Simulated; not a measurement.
## FeSbSe$_{3}$, a known structure type with other elements, at an estimated volume

```xyz
10
Lattice="6.5637 0.0000 0.0000 -3.2818 5.6843 0.0000 -3.2818 1.8948 6.9146" Properties=species:S:1:pos:R:3 pbc="T T T"
Sb    0.0000    3.7895    4.6377
Fe    3.2818    1.8948    3.4151
Fe   -3.2818    5.6843    3.4393
Se    1.1073    1.7402    5.1431
Se    1.2212    5.7732    5.1431
Se   -2.3285    3.8553    5.1431
Sb    0.0000    3.7895    2.2894
Se   -1.0961    5.6673    1.6595
Se   -1.0781    1.9014    1.6595
Se    2.1742    3.8000    1.6595
```

The numbers come from plane-wave PAW DFT: PBE, no spin polarisation, 420 eV, 6×6×6 Γ-centred k points, fermi-dirac occupations (width 0.1 eV). Nothing was relaxed.

Task: Describe some of the short contacts.

Result: Sb–Se at 2.26 Å: least valence density 0.83 e/Å³ and ELF 0.56 there. Sb–Sb at 2.35 Å: least valence density 0.83 e/Å³ and ELF 0.67 there. Fe–Se at 2.68 Å: least valence density 0.27 e/Å³ and ELF 0.16 there. Both are smooth PAW fields, read partly inside the augmentation spheres.

Task: Which element gives electrons and which takes them?

Result: Bader charges in e: Fe +0.65, Sb +0.91 to +1.06, Se -0.58 to -0.52. In the mean Sb gives up most and Se takes most.

Task: Which atom feels the largest force, and which way?

Result: The largest is on Sb1: 6.16 eV/Å, components (0.00, 0.00, 6.16). It makes 180° with the line to a nearest neighbour, Sb7 at 2.35 Å, pointing away from it.

Task: Is there a gap?

Result: Counting bands on this mesh leaves a gap of 0.15 eV, but it is narrow, so a finer mesh and a narrower smearing would have to settle it.

Task: What is the formation energy?

Result: 0.64 eV an atom against the elements' usual phases (free molecules for gases, crystals otherwise, with no correction for O₂ or N₂), so at this geometry it isn't bound against them. Relaxing would lower it.

Task: What does the stress say?

Result: The pressure is 7.8 GPa (compression positive), so with the atoms held at these fractions the cell would first expand; the forces are large, so a full relaxation may end otherwise. The principal stresses 6.6, 8.4, 8.4 GPa differ, so its shape would change too.

Origin: a known structure type with other elements, at an estimated volume, so it need not be a known compound. Caveats: no spin polarisation, so a magnetic state may lie lower; atoms or cell far from equilibrium; the gap is not wide against the smearing.

Time and hardware: the run behind this (10 atoms in its input) took 5.8 min on one thread (processor not recorded). The program was a development build.
